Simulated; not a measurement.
Theory: DFT PBE, scalar-relativistic, plane waves, PAW. All cells share a 420 eV cutoff and Γ-centred k meshes spaced at most about 0.3 Å⁻¹ (about 0.25 or finer for metals, 2π included). No spin polarisation.

Temperature and zero-point effects are left out.

Two relaxed structures of Si3Ge2Pt:

A.

Space group P6/mmm (No. 191). a = 4.776 Å, b = 4.776 Å, c = 5.571 Å, α = 90.00°, β = 90.00°, γ = 120.00°
| atom | site | symmetry | x | y | z |
| --- | --- | --- | --- | --- | --- |
| Si | 3g | mmm | 0.5000 | 0.0000 | 0.5000 |
| Ge | 2c | -6m2 | 0.3333 | 0.6667 | 0.0000 |
| Pt | 1a | 6/mmm | 0.0000 | 0.0000 | 0.0000 |

B.

Space group P4/mmm (No. 123). a = 3.574 Å, b = 3.574 Å, c = 9.724 Å, α = 90.00°, β = 90.00°, γ = 90.00°
```csv
atom,site,symmetry,x,y,z
Si,1a,4/mmm,0.0000,0.0000,0.0000
Si,2h,4mm,0.5000,0.5000,0.7538
Ge,1b,4/mmm,0.0000,0.0000,0.5000
Ge,1d,4/mmm,0.5000,0.5000,0.5000
Pt,1c,4/mmm,0.5000,0.5000,0.0000
```

Question: Which would you expect to be lower, and how large is the difference?

Answer: A is lower, by 52 meV/atom. A has space group P6/mmm (No. 191), 18.3 Å³/atom and no gap on its mesh; B has space group P4/mmm (No. 123), 20.7 Å³/atom and no gap. The shortest distance is 2.39 Å (Si–Si) in A and 2.39 Å (Si–Pt) in B. A holds Si–Si nets (shortest 2.39 Å); B holds Ge–Ge nets (shortest 2.53 Å). The denser one is the lower, and pressure would at first widen the difference. Even the lower one lies +0.49 eV/atom against the reference forms of the elements (uncorrected), so neither is stable at this level. In A, around Si lie 4 Si at 2.39 Å and 4 Ge at 3.11 Å; Ge is surrounded by 3 Ge at 2.76 Å, 3 Pt at 2.76 Å and 6 Si at 3.11 Å; Pt has 6 Ge at 2.76 Å. In B, around Si on a site of symmetry 4/mmm lie 4 Pt at 2.53 Å; Ge on its first site is surrounded by 4 Ge at 2.53 Å; Pt is surrounded by 6 Si at 2.39–2.53 Å; 2 more sites not described. Both come from invented guesses. The lowest form computed isn't among them: it has space group P6_3/mmc (No. 194), 17.4 Å³/atom and lies 0.41 eV/atom below the best shown.

These runs have no spin–orbit coupling, which can matter for Pt. Cells relaxed within their symmetry can be saddle points. Some structure types and database cells were kept out of the candidates from the start, so a known form may be missing.
